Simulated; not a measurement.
## Two states of BeCo

```xyz
8
Lattice="5.1866 0.0194 0.0286 0.0194 5.1799 -0.0203 0.0143 -0.0102 2.5949" Properties=species:S:1:pos:R:3 pbc="T T T"
Be    5.1984    5.1404    0.0125
Co    5.0435    2.8975    0.0245
Be    2.7055    0.3330    2.4191
Be    2.6411    2.3728    0.2221
Co    1.4355    1.1772    1.2963
Be    1.6609    3.9573    1.0051
Co    3.7878    1.5210    1.5159
Co    3.9047    4.0602    1.5119
```

Method: r2SCAN; PAW, plane waves to 500 eV, 4×4×7 (shifted by 0, 0.5, 0 steps) mesh, fermi-dirac occupations (width 0.1 eV), atoms fixed.

State A: no moments (no spin polarisation). State B: Co2 up, Co7 up, Co8 up (collinear spin).

**Question.** Compare the two self-consistent states.

**Answer.** State B is lower by 65.5 meV an atom at zero smearing; in free energy at this smearing B lies -59.2 meV an atom from A.

```json
{"state": "A", "free energy (meV/atom)": "59.2", "largest moment in a small sphere (μB)": "0.00", "net moment (μB/cell)": "0.00", "gap on mesh (eV)": "metal", "pressure (GPa)": "20.6", "largest force (eV/Å)": "6.16"}
{"state": "B", "free energy (meV/atom)": "0.0", "largest moment in a small sphere (μB)": "1.75", "net moment (μB/cell)": "3.49", "gap on mesh (eV)": "metal", "pressure (GPa)": "25.0", "largest force (eV/Å)": "5.95"}
```

Origin: a cell with a point defect, so it need not be a known compound. Caveats: the k mesh is coarse if the cell is a metal; atoms or cell far from equilibrium.

Of two timed runs behind this (inputs of 8 atoms), the shorter took 2.8 min of wall time and the longer 4.6 min, on one thread (processor not recorded). The program was a development build.
